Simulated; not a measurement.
**Zr2SN2: a strain scan**

Program: an electronic-structure code. Level of theory: DFT LDA, scalar-relativistic, plane waves, PAW. These are calculated values, not measurements.

## Step 1: The structure to begin with

It takes space group P-3m1 (No. 164, trigonal). Conventional cell: a = 3.605 Å, b = 3.605 Å, c = 6.412 Å, α = 90.00°, β = 90.00°, γ = 120.00°. Zr (site symmetry 3m) is surrounded by 4 N at 2.16 to 2.24 Å and 3 S at 2.75 Å. S (site symmetry -3m) has 6 Zr at 2.75 Å as nearest neighbours. N (site symmetry 3m) is surrounded by 4 Zr at 2.16 to 2.24 Å.

Structure file:

```xyz
5
Lattice="3.6050 0.0000 0.0000 -1.8025 3.1220 0.0000 0.0000 0.0000 6.4120" Properties=species:S:1:pos:R:3 pbc="T T T"
Zr    1.8025    1.0407    1.7909
Zr    0.0000    2.0813    4.6211
S     0.0000    0.0000    0.0000
N     1.8025    1.0407    4.0312
N     0.0000    2.0813    2.3808
```

The structure comes from the Crystallography Open Database.

## Step 2: Quick check of gap, pressure and forces

Contents of input.yaml:

```yaml
crystal:
  lattice:
    - [3.6049993156, 0.0, 0.0]
    - [-1.8024996578, 3.1220209879, 0.0]
    - [0.0, 0.0, 6.412]
  atoms:
    - { symbol: Zr, position: [0.6666666667, 0.3333333333, 0.2793] }
    - { symbol: Zr, position: [0.3333333333, 0.6666666667, 0.7207] }
    - { symbol: S, position: [0.0, 0.0, 0.0] }
    - { symbol: "N", position: [0.6666666667, 0.3333333333, 0.6287] }
    - { symbol: "N", position: [0.3333333333, 0.6666666667, 0.3713] }
basis:
  ecutwfc: 420
kpoints:
  mp_grid: { grid: [6, 6, 4] }
hamiltonian:
  xc: lda
scf:
  occupations: { method: gaussian, width: 0.1 }
output:
  forces: true
  stress: true
  eigenvalues: true
```

What time and memory should one allow on 1 thread of an x86-64 CPU, shared host?

About 2 s, with a peak of 0.4 GiB.
